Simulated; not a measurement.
Single sheet of SiCF$_{2}$ (a trial structure of the chair type):

```xyz
4
Lattice="3.1534 0.0000 0.0000 -1.5767 2.7309 0.0000 0.0000 0.0000 32.0000" Properties=species:S:1:pos:R:3 pbc="T T F"
C     0.0000    1.8206   16.2396
Si    1.5767    0.9103   15.6693
F     0.0000    1.8206   17.6735
F     1.5767    0.9103   14.0676
```

Theory: DFT PBE+D3(BJ), scalar-relativistic, plane waves, PAW. Cutoff 420 eV; k points 12×12×1 on the computed 8-atom cell (Γ-centred); Gaussian smearing, width 0.02 eV; no spin polarisation. No periodic images along c.

Two copies are stacked at this cell; shifts count in fractions of a and b, turns are about the origin, and heights relax. Binding counts from two free sheets, negative where bound; one atom of each layer keeps its place in the plane.

Q: What binding, spacing and gap does each stacking have?

A:
| stacking | binding (meV/Å²) | centre to centre (Å) | between outer atoms (Å) | gap (mesh and path) |
| --- | --- | --- | --- | --- |
| Upper layer shifted by (0, 0) | -7.8 | 6.07 | 2.47 | 1.81 eV |
| Upper layer shifted by (0.333, 0.667) | -7.7 | 6.08 | 2.47 | 1.81 eV |
| Upper layer shifted by (0.667, 0.333) | -6.2 | 6.48 | 2.87 | 1.82 eV |
| Upper layer turned by 180 degrees and shifted by (0, 0) | -6.2 | 6.48 | 2.87 | 1.82 eV |

1 further run of this set didn't finish or converge.

Wall times, where recorded: PBE+D3(BJ) cell relaxation (4 atoms), 24 s; PBE+D3(BJ) relaxation (4 runs, 8 atoms), 6 to 10 min each. They ran on one thread (processor not recorded). The times give a sense of scale, and aren't a controlled comparison. The program was a development build.
